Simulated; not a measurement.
A crystal relaxed with r2SCAN in a plane-wave code has space group P6_3mc (No. 186) and a = 3.434 Å, c = 5.660 Å.

```
atom  site       x       y       z
  Be    2b  0.3333  0.6667  0.0005
  Xx    2b  0.3333  0.6667  0.3745
```

The r2SCAN gap is indirect, 4.09 eV (Γ to K), below the direct gap of 5.64 eV at M. The HSE06 gap is indirect, 4.65 eV (Γ to K), below the direct gap of 6.22 eV at Γ. Meshes: r2SCAN 12×12×4, HSE06 6×6×4. r2SCAN's ε∞ is 4.9 along x and y, 5.0 along z.

Question: Which element is Xx?
A. Te
B. S
C. Se
D. O

Answer: B. Xx is S: BeS (wurtzite). Around Be lie 4 S at 2.11–2.12 Å; around S lie 4 Be at 2.11–2.12 Å.

These are computed values for a spin-unpolarised cell that may be hypothetical; none is a measurement.

The meshes of the hybrids are coarse, so their gaps aren't converged to the digits shown.

Run times: 8 timed runs behind this (inputs of 4 atoms) took 2.9 to 79 s of wall time each (median 17 s), on 2 threads of Arm Neoverse V1. The hosts were shared, so the times are rough. The program was a development build.
